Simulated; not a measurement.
**MgCrNF$_{6}$ in the program, relaxation**

Input:

```yaml
crystal:
  lattice:
    - [5.310808, -0.111616, 0.020516]
    - [-2.752066, 4.734446, 0.034697]
    - [0.082097, -3.074418, 4.549893]
  atoms:
    - { symbol: Cr, position: [0.999528, 0.98035, 0.01356], spin: 3.0 }
    - { symbol: F, position: [0.257208, 0.947487, 0.806008] }
    - { symbol: F, position: [0.877206, 0.094044, 0.750107] }
    - { symbol: F, position: [0.663343, 0.537348, 0.78849] }
    - { symbol: F, position: [0.757617, 0.123933, 0.237471] }
    - { symbol: F, position: [0.147547, 0.893072, 0.238674] }
    - { symbol: F, position: [0.357553, 0.514131, 0.248934] }
    - { symbol: Mg, position: [0.497955, 0.03136, 0.507342] }
    - { symbol: "N", position: [0.681938, 0.364491, 0.100029] }
kpoints:
  mp_grid: { grid: [4, 5, 4], shift: [0.5, 0.5, 0.5] }
magnetization:
  spin_polarized: true
scf:
  occupations: { method: fermi_dirac }
  lower_state_search: "off"
hamiltonian:
  pseudopotentials: { kind: paw }
  xc: pbe
  hubbard:
    projectors: all-electron-ortho-atomic
    sites: [{ species: Cr, l: d, u: 5.88, j: 0.96 }]
basis:
  ecutwfc: 420
  fft_grid_basis: typed
relax:
  max_steps: 40
  cell: { p_target: 0.0 }
output:
  forces: true
  stress: true
  eigenvalues: true
  populations: true
  elf: true
  write_potential: true
  volumetric_format: npy
  dos:
    e_range: [-12, 8]
    de: 0.05
    projected: { site_lists: { Cr: [Cr], F: [F], Mg: [Mg], "N": ["N"] } }
  bader: false
checkpoint:
  read: saved_state
```

The command:

```bash
dft run input.yaml --threads 2 --pin off --max-ram 4096MiB --backend cpu --events-out ev --progress --plain --runs-dir out
```

Origin of the cell: a cell with a point defect, so it need not be a known compound.

The smearing width isn't typed, so it takes its default of 0.1 eV.

The saved state is a converged single point of the same cell. Its moments changed on the way.

Steps («new basis» is an SCF on plane waves selected anew at the same cell):

| step | ΔF (meV/atom) | max force component (eV/Å) | P (GPa) | volume (Å³) | SCF iterations | step was |
| --- | --- | --- | --- | --- | --- | --- |
| 1 | 0.0 | 3.479 | 2.96 | 113.74 | 10 | accepted |
| 2 | -91.7 | 2.023 | -0.04 | 114.40 | 11 | accepted |
| 3 | -156.6 | 0.848 | -0.12 | 112.55 | 14 | accepted |
| 4 | -197.6 | 0.929 | 0.87 | 112.06 | 11 | accepted |
| 5 | -222.3 | 1.465 | 2.40 | 113.17 | 10 | accepted |
| 6 | -246.5 | 0.597 | -0.64 | 116.18 | 10 | accepted |
| 7 | -252.1 | 0.332 | -0.05 | 117.64 | 9 | accepted |
| 8 | -254.7 | 0.402 | 0.57 | 118.14 | 12 | accepted |
| 9 | -257.2 | 0.362 | -0.27 | 118.36 | 10 | accepted |
| 10 | -258.1 | 0.077 | 0.20 | 117.31 | 10 | accepted |
| 11 | -258.5 | 0.030 | -0.05 | 118.02 | 9 | accepted |
| 12 | -258.4 | 0.063 | 0.04 | 118.14 | 10 | rejected |
| 13 | -258.5 | 0.002 | -0.01 | 118.14 | 14 | accepted |
| 14 | -270.3 | 0.008 | 1.31 | 118.14 | 12 | new basis |
| 15 | -273.8 | 0.079 | 0.88 | 120.48 | 9 | accepted |
| 16 | -273.8 | 0.016 | -0.12 | 124.64 | 10 | accepted |
| 17 | -273.9 | 0.006 | 0.00 | 124.47 | 6 | accepted |
| 18 | -279.9 | 0.007 | 0.33 | 124.47 | 11 | new basis |
| 19 | -280.0 | 0.050 | 0.17 | 126.05 | 9 | accepted |
| 20 | -279.5 | 0.076 | -0.10 | 127.14 | 9 | accepted |
| 21 | -279.6 | 0.007 | -0.01 | 127.04 | 5 | accepted |
| 22 | -281.2 | 0.007 | 0.07 | 127.04 | 11 | new basis |
| 23 | -281.0 | 0.003 | 0.00 | 127.64 | 9 | accepted |
| 24 | -281.3 | 0.003 | 0.01 | 127.64 | 9 | new basis |
| 25 | -281.2 | 0.002 | 0.00 | 127.84 | 10 | accepted |
| 26 | -281.3 | 0.002 | 0.01 | 127.84 | 7 | new basis |

Step 1, with forces in eV/Å:

```xyz
9
Lattice="5.311 -0.112 0.021 -2.752 4.734 0.035 0.082 -3.074 4.550" Properties=species:S:1:pos:R:3:forces:R:3 pbc="T T T" step=1
Cr    2.611    4.488    0.116   -2.157    3.479    0.703
F    -1.175    1.979    3.705    1.728    0.039   -2.520
F     4.461   -1.959    3.434   -0.544   -0.377    0.234
F     2.109    0.046    3.620   -0.239   -1.358   -1.178
F     3.702   -0.228    1.100   -0.438   -0.038    0.496
F    -1.655    3.478    1.120    0.529   -0.246    1.072
F     0.504    1.629    1.158    0.100   -0.445   -0.068
Mg    2.600   -1.467    2.320    0.688   -0.689    0.139
N     2.627    1.342    0.482    0.333   -0.366    1.123
```

Step 2, with forces in eV/Å:

```xyz
9
Lattice="5.368 0.011 0.049 -2.674 4.654 0.006 0.036 -3.076 4.554" Properties=species:S:1:pos:R:3:forces:R:3 pbc="T T T" step=2
Cr    2.736    4.610    0.072   -0.869    2.023    0.174
F    -1.116    1.910    3.568    0.865    0.086   -1.442
F     4.375   -1.857    3.471   -0.190   -0.376    0.177
F     2.204    0.080    3.614   -0.121   -0.741   -0.591
F     3.781   -0.152    1.181   -0.426    0.471   -0.031
F    -1.580    3.506    1.133    0.259   -0.138    0.542
F     0.579    1.599    1.141    0.048   -0.175   -0.247
Mg    2.632   -1.434    2.310    0.304   -0.538    0.399
N     2.656    1.324    0.595    0.129   -0.611    1.019
```

Step 4, with forces in eV/Å:

```xyz
9
Lattice="5.350 0.110 -0.002 -2.580 4.521 0.022 -0.064 -3.030 4.566" Properties=species:S:1:pos:R:3:forces:R:3 pbc="T T T" step=4
Cr    2.814    4.701   -0.045    0.929   -0.031   -0.265
F    -1.077    1.818    3.404   -0.196   -0.115   -0.019
F     4.214   -1.763    3.417   -0.005    0.153   -0.278
F     2.192    0.095    3.572    0.047    0.199   -0.107
F     3.729    0.016    1.147   -0.492    0.349    0.055
F    -1.526    3.485    1.189   -0.045    0.151   -0.124
F     0.609    1.601    1.063   -0.659    0.233   -0.114
Mg    2.603   -1.413    2.313   -0.332   -0.545    0.456
N     2.667    1.135    0.878    0.754   -0.395    0.395
```

Step 5, with forces in eV/Å:

```xyz
9
Lattice="5.400 0.134 -0.044 -2.585 4.495 0.009 -0.113 -3.054 4.605" Properties=species:S:1:pos:R:3:forces:R:3 pbc="T T T" step=5
Cr    2.881    4.734   -0.135    1.329   -0.204   -0.129
F    -1.115    1.762    3.373   -0.343   -0.136    0.263
F     4.214   -1.769    3.383   -0.080    0.229   -0.284
F     2.195    0.088    3.544    0.066    0.211   -0.046
F     3.734    0.069    1.112    1.020   -1.404    0.347
F    -1.542    3.483    1.178   -0.074    0.318   -0.219
F     0.536    1.625    1.032   -0.615    0.119   -0.157
Mg    2.570   -1.455    2.347   -0.487   -0.596    0.308
N     2.812    1.059    0.976   -0.815    1.465   -0.083
```

Step 7, with forces in eV/Å:

```xyz
9
Lattice="5.542 0.168 -0.145 -2.627 4.514 -0.034 -0.221 -3.172 4.698" Properties=species:S:1:pos:R:3:forces:R:3 pbc="T T T" step=7
Cr    3.046    4.812   -0.333   -0.021   -0.320    0.169
F    -1.231    1.670    3.371    0.020    0.095    0.211
F     4.233   -1.862    3.320    0.001   -0.012   -0.077
F     2.230    0.039    3.482    0.064    0.025    0.000
F     3.856    0.033    1.058    0.136   -0.332   -0.009
F    -1.571    3.551    1.119    0.029    0.278   -0.106
F     0.384    1.671    0.966    0.111   -0.068   -0.182
Mg    2.501   -1.590    2.400   -0.204    0.014    0.106
N     2.986    1.100    1.042   -0.136    0.320   -0.112
```

Step 8, with forces in eV/Å:

```xyz
9
Lattice="5.543 0.154 -0.172 -2.641 4.530 0.011 -0.235 -3.148 4.685" Properties=species:S:1:pos:R:3:forces:R:3 pbc="T T T" step=8
Cr    3.033    4.796   -0.318   -0.078   -0.222    0.083
F    -1.231    1.741    3.466    0.024   -0.037    0.091
F     4.229   -1.926    3.221    0.007   -0.013   -0.027
F     2.297    0.022    3.493   -0.018   -0.010   -0.004
F     3.735   -0.002    1.065    0.402   -0.371   -0.165
F    -1.589    3.636    1.198    0.029    0.088    0.014
F     0.314    1.676    0.933    0.027    0.027   -0.037
Mg    2.485   -1.611    2.365   -0.090    0.148    0.061
N     3.056    1.184    1.017   -0.303    0.389   -0.016
```

Step 9, with forces in eV/Å:

```xyz
9
Lattice="5.517 0.164 -0.165 -2.619 4.552 0.003 -0.236 -3.169 4.693" Properties=species:S:1:pos:R:3:forces:R:3 pbc="T T T" step=9
Cr    3.008    4.810   -0.287    0.002    0.362   -0.096
F    -1.180    1.728    3.553   -0.013    0.018   -0.087
F     4.247   -1.985    3.163   -0.086   -0.037    0.003
F     2.362   -0.002    3.534   -0.049   -0.101   -0.017
F     3.747    0.005    0.919   -0.084    0.056    0.062
F    -1.598    3.724    1.277    0.043   -0.071    0.103
F     0.261    1.732    0.888   -0.039   -0.041    0.055
Mg    2.442   -1.611    2.406    0.088   -0.141   -0.032
N     3.002    1.179    1.015    0.138   -0.044    0.008
```

Step 11, with forces in eV/Å:

```xyz
9
Lattice="5.514 0.172 -0.153 -2.609 4.545 -0.008 -0.231 -3.173 4.687" Properties=species:S:1:pos:R:3:forces:R:3 pbc="T T T" step=11
Cr    3.013    4.819   -0.297    0.011    0.027   -0.007
F    -1.185    1.711    3.503    0.008    0.003   -0.001
F     4.224   -1.991    3.174   -0.017   -0.011    0.005
F     2.342   -0.012    3.545    0.005    0.002    0.010
F     3.761    0.013    0.970   -0.018    0.030   -0.002
F    -1.580    3.725    1.260    0.007   -0.007    0.002
F     0.274    1.732    0.874   -0.012   -0.011    0.015
Mg    2.444   -1.616    2.399    0.019   -0.011   -0.012
N     3.044    1.203    1.031   -0.003   -0.023   -0.011
```

Step 14, with forces in eV/Å:

```xyz
9
Lattice="5.516 0.172 -0.154 -2.611 4.551 -0.010 -0.231 -3.178 4.686" Properties=species:S:1:pos:R:3:forces:R:3 pbc="T T T" step=14
Cr    3.016    4.826   -0.298   -0.008    0.001    0.004
F    -1.186    1.716    3.498    0.007   -0.001   -0.004
F     4.222   -2.002    3.175    0.001   -0.001    0.001
F     2.350   -0.014    3.546    0.003    0.002   -0.001
F     3.759    0.016    0.968   -0.001    0.006   -0.001
F    -1.577    3.732    1.259    0.003    0.001    0.000
F     0.270    1.731    0.877   -0.003   -0.002   -0.001
Mg    2.449   -1.618    2.398   -0.003   -0.003    0.002
N     3.036    1.201    1.022    0.000   -0.002    0.000
```

Step 16, with forces in eV/Å:

```xyz
9
Lattice="5.687 0.296 -0.253 -2.588 4.569 -0.032 -0.389 -3.303 4.779" Properties=species:S:1:pos:R:3:forces:R:3 pbc="T T T" step=16
Cr    3.234    4.989   -0.439    0.012    0.001   -0.008
F    -1.318    1.762    3.530   -0.013    0.003    0.003
F     4.188   -2.032    3.187    0.001   -0.008    0.012
F     2.426    0.012    3.506    0.016    0.005   -0.001
F     3.923    0.067    0.879    0.003   -0.007    0.003
F    -1.508    3.775    1.209    0.004    0.001   -0.011
F     0.246    1.728    0.894   -0.009   -0.008   -0.001
Mg    2.395   -1.652    2.443   -0.013    0.005    0.009
N     3.165    1.211    0.961   -0.002    0.009   -0.007
```

Step 18, with forces in eV/Å:

```xyz
9
Lattice="5.682 0.291 -0.253 -2.591 4.565 -0.027 -0.385 -3.295 4.779" Properties=species:S:1:pos:R:3:forces:R:3 pbc="T T T" step=18
Cr    3.226    4.979   -0.433   -0.003   -0.001    0.000
F    -1.320    1.764    3.534    0.000    0.005   -0.006
F     4.186   -2.031    3.190    0.000   -0.003    0.000
F     2.427    0.012    3.509    0.003   -0.001   -0.006
F     3.919    0.064    0.883   -0.001   -0.002    0.000
F    -1.510    3.771    1.212    0.007    0.001    0.002
F     0.242    1.725    0.898    0.002   -0.001   -0.001
Mg    2.396   -1.649    2.443   -0.007    0.001    0.007
N     3.163    1.211    0.955   -0.001    0.002    0.004
```

Step 20, with forces in eV/Å:

```xyz
9
Lattice="5.750 0.342 -0.297 -2.581 4.581 -0.035 -0.452 -3.351 4.812" Properties=species:S:1:pos:R:3:forces:R:3 pbc="T T T" step=20
Cr    3.311    5.052   -0.490    0.076    0.017   -0.071
F    -1.383    1.798    3.544   -0.027   -0.010    0.019
F     4.165   -2.054    3.189   -0.011   -0.001   -0.001
F     2.467    0.022    3.481   -0.001    0.016    0.013
F     3.992    0.086    0.840   -0.012   -0.015    0.012
F    -1.475    3.799    1.190   -0.003   -0.004    0.005
F     0.225    1.722    0.906   -0.008   -0.003    0.004
Mg    2.372   -1.664    2.456   -0.026    0.000    0.026
N     3.211    1.211    0.931    0.011    0.000   -0.006
```

Step 26, with forces in eV/Å:

```xyz
9
Lattice="5.776 0.357 -0.311 -2.580 4.584 -0.040 -0.473 -3.370 4.818" Properties=species:S:1:pos:R:3:forces:R:3 pbc="T T T" step=26
Cr    3.345    5.078   -0.516    0.001    0.001    0.000
F    -1.403    1.806    3.537    0.000    0.002    0.000
F     4.158   -2.063    3.185   -0.001   -0.001    0.001
F     2.481    0.026    3.471    0.000   -0.002    0.000
F     4.017    0.079    0.834    0.000    0.001    0.000
F    -1.467    3.812    1.181    0.000    0.000    0.001
F     0.215    1.725    0.904   -0.002   -0.001    0.000
Mg    2.362   -1.665    2.460    0.000    0.000    0.001
N     3.235    1.201    0.918    0.002    0.001   -0.002
```

```
Free energy lowered by                                  : 281.3 meV/atom
Volume change                                           : 12.40 %
Final pressure                                          : 0.01 GPa
Relaxation steps listed                                 : 26
Gap on the mesh                                         : 2.57 eV
Site moments at the end (small spheres, which read low) : Cr1 +2.4, N9 +0.9 μB
Total moment                                            : 5.00 μB
```

Caveats: no dispersion correction, so spacings can come out too large where layers or molecules are weakly bound; the magnetic state was chosen at the start cell and may not be the lowest after relaxing.

Time: 690 s of wall time on 2 CPU thread(s) of a shared host, from a saved density.
